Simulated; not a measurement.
A generator proposed this cell of Si.

Space group P-1 (No. 2). a = 3.599 Å, b = 4.324 Å, c = 5.383 Å, α = 70.41°, β = 78.95°, γ = 86.47°
```json
{"atom": "Si", "site": "2i", "symmetry": "1", "x": "0.8716", "y": "0.9803", "z": "0.7544"}
{"atom": "Si", "site": "2i", "symmetry": "1", "x": "0.2805", "y": "0.2818", "z": "0.8185"}
{"atom": "Si", "site": "2i", "symmetry": "1", "x": "0.7935", "y": "0.5223", "z": "0.6718"}
```

All numbers below come from DFT PBE, scalar-relativistic, plane waves, PAW. Plane waves to 420 eV, a k mesh through Γ of 6×4×4 on the computed 6-atom cell and Gaussian smearing (0.10 eV); no spin polarisation.

Energies count from the standard state of Si at the same level.

Task: What does a single point on this coarse mesh give?

Result: The pressure is 63.4 GPa (the mean over three directions, positive in compression), the largest force is 3.72 eV/Å, and the energy is +1.39 eV/atom against the standard state. The shortest distance is 2.06 Å.

Task: Is it a good guess?

Result: A poor one: relaxing gains about 1.0 eV/atom (the start's value is from the coarse mesh, so the gain is rough) in 23 ionic steps and ends at +0.35 eV/atom on the finer mesh. The symmetry goes from P-1 (No. 2) to C2/m (No. 12), and the primitive cell from 6 to 3 atoms. The volume per atom grows by 30.3 %, from 12.9 to 16.8 Å³. The shortest distance goes from 2.06 Å (Si–Si) to 2.42 Å (Si–Si). Conventional cell: a = 6.639 Å, b = 3.548 Å, c = 4.289 Å, β = 92.7°. Si on a site of symmetry m is surrounded by 5 Si at 2.42–2.58 Å; around Si on a site of symmetry 2/m lie 2 Si at 2.42 Å and 4 Si at 2.58 Å.

The last run used a 14×14×12 mesh (in the run's order of axes) for its 3-atom cell and Gaussian smearing of 0.10 eV. The relaxation can't lower the symmetry of the start, and the grade says only how near the guess is to its own end. A later test with randomly moved atoms led to a structure 151 meV/atom lower, so this end is a saddle point or a shallow minimum.

Wall time of the runs, where recorded: PBE single point (6 atoms), 2.2 s; PBE cell relaxation (2 runs, 3 to 6 atoms), 42 to 44 s each. They ran on one thread of AMD EPYC 9R14 (Zen 4). Launch command: `dft run input.yaml --threads 1 --pin off --max-ram 2560MiB --backend cpu --events-out ev --progress --plain --runs-dir out`. Each time covers all that its run computed. The hosts were shared, and the program was a development build.
